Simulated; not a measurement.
Formation energy of Sn2Ir

```xyz
3
Lattice="0.0000 3.2175 3.2175 3.2175 0.0000 3.2175 3.2175 3.2175 0.0000" Properties=species:S:1:pos:R:3 pbc="T T T"
Sn    1.6087    1.6087    1.6087
Sn    4.8262    4.8262    4.8262
Ir    0.0000    0.0000    0.0000
```

The cell comes from a relaxation on PAW files under the same functional, begun from a database entry that needn't be the ground state.

Level of theory: DFT with PBE, scalar-relativistic, in the program; a Γ-centred 10×10×10 k mesh, Fermi–Dirac smearing of 0.05 eV, no spin polarisation. LAPW: all electrons, basis error target 0.5 meV/atom; PAW: frozen-core files, cutoff 420 eV; norm-conserving: pseudopotentials, cutoff 980 eV.

The elements are taken as Ir fcc, Sn alpha-Sn, each relaxed on PAW files under the same functional and computed by the same method as the compound; zero-point and thermal terms are left out.

Spin–orbit coupling is left out, which matters for the heavy atoms. The norm-conserving files are those that the library serves for this functional.

Task: What is the formation energy by LAPW, and how far do the other methods lie from it?

Result: -0.268 eV/atom; PAW +0.5 meV/atom; norm-conserving +0.9 meV/atom. The compound is bound against these elements; other compounds of the system weren't compared.

Task: Give the LAPW value for one formula unit in kJ/mol.

Result: -0.268 eV/atom × 3 atoms × 96.485 kJ/(mol·eV) = -77.6 kJ/mol, at zero temperature and without zero-point motion.

Task: How does the cell move when LAPW relaxes it further?

Result: The volume goes from 22.205 to 22.192 Å³/atom (-0.06 %).

Time and hardware: 4 timed runs behind this (inputs of 3 atoms) took 4.2 to 51 s of wall time each, on 2 threads of Arm Neoverse V2. Launch command: `dft run input.yaml --threads 2 --pin off --max-ram 6144MiB --backend cpu --events-out ev --progress --plain --runs-dir out`. The hosts were shared with other jobs. The program was a development build.
